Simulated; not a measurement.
Recipe of this trial structure of Ni₂TeO₂: species swapped into a database cell of GdSi2Au2 (I4/mmm, No. 139), with Te on the Gd sites, Ni on the Si sites and O on the Au sites. The dimensions are guesses.

```cif
data_structure
_symmetry_space_group_name_H-M 'I4/mmm'
_symmetry_Int_Tables_number 139
_cell_length_a 3.8401
_cell_length_b 3.8401
_cell_length_c 9.1994
_cell_angle_alpha 90.000
_cell_angle_beta 90.000
_cell_angle_gamma 90.000
_cell_volume 135.66
loop_
_atom_site_label
_atom_site_type_symbol
_atom_site_symmetry_multiplicity
_atom_site_Wyckoff_symbol
_atom_site_fract_x
_atom_site_fract_y
_atom_site_fract_z
_atom_site_occupancy
Ni1 Ni 4 e 0.00000 0.00000 0.39000 1
Te1 Te 2 a 0.00000 0.00000 0.00000 1
O1 O 4 d 0.00000 0.50000 0.25000 1
```

Computed with an electronic-structure code, DFT PBE, scalar-relativistic, plane waves, PAW. Cutoff 420 eV, Gaussian smearing, Γ-centred meshes. Cell and atoms relax first on a coarse mesh, the cell is then made exact in the group found at 0.06 to 0.08 Å, and last on a converged mesh; the steps can't lower the symmetry of their start. Collinear spin, starting moments Ni 2.0 (×2) μB.

A guess keeps its type if space group and coordination stay and the shape of the cell changes little (axis ratios within about 15 %, angles within 6°); the volume may change.

Problem. Does this structure survive the relaxation?

Solution. It doesn't keep its type. The symmetry stays I4/mmm (No. 139). The volume per atom grows by 23.5 %, from 13.6 to 16.8 Å³. The shortest distance goes from 2.02 Å (Ni–Ni) to 1.92 Å (Ni–O). The ratio c/a of the conventional cell changes by a factor of 1.39. Counting neighbours within 15 % of an atom's shortest distance, the start has Ni 5, O 4, Te 16 and the end Ni 4, O 4, Te 2. In detail, at the end Ni is surrounded by 4 O at 1.92 Å and 1 Te at 2.54 Å; Te is surrounded by 2 Ni at 2.54 Å; O is surrounded by 4 Ni at 1.92 Å.

```cif
data_structure
_symmetry_space_group_name_H-M 'I4/mmm'
_symmetry_Int_Tables_number 139
_cell_length_a 3.6952
_cell_length_b 3.6952
_cell_length_c 12.2736
_cell_angle_alpha 90.000
_cell_angle_beta 90.000
_cell_angle_gamma 90.000
_cell_volume 167.59
loop_
_atom_site_label
_atom_site_type_symbol
_atom_site_symmetry_multiplicity
_atom_site_Wyckoff_symbol
_atom_site_fract_x
_atom_site_fract_y
_atom_site_fract_z
_atom_site_occupancy
Ni1 Ni 4 e 0.00000 0.00000 0.20725 1
Te1 Te 2 a 0.00000 0.00000 0.00000 1
O1 O 4 d 0.00000 0.50000 0.25000 1
```

Energies over the elements count from the elements' standard structures at the same level (O₂ as a molecule), with no fitted energy shifts.

Problem. At what energy does it end?

Solution. −0.43 eV/atom.

The last run used collinear spin, a 12×12×12 mesh for its 5-atom cell and Gaussian smearing of 0.10 eV. These runs have no spin–orbit coupling, which can matter for Te. No Hubbard U is applied to the 3d shell of Ni. The reference form of Te is held partly by dispersion forces, which this level lacks. Another magnetic order may lie lower. A structure relaxed within its symmetry needn't be a true minimum. Another cell of the same search, in Immm, lies 50 meV/atom lower, so this cell isn't the stable form at this level.

Run times: 4 of the runs behind this (inputs of 5 atoms; 1 unconverged or failed) lasted 56 s to 3.1 min of wall time each, on one thread of Intel Xeon 6975P-C (Granite Rapids). Launch command: `dft run input.yaml --threads 1 --pin off --max-ram 2560MiB --backend cpu --events-out ev --progress --plain --runs-dir out`. The hosts were shared with other jobs. The program was a development build.
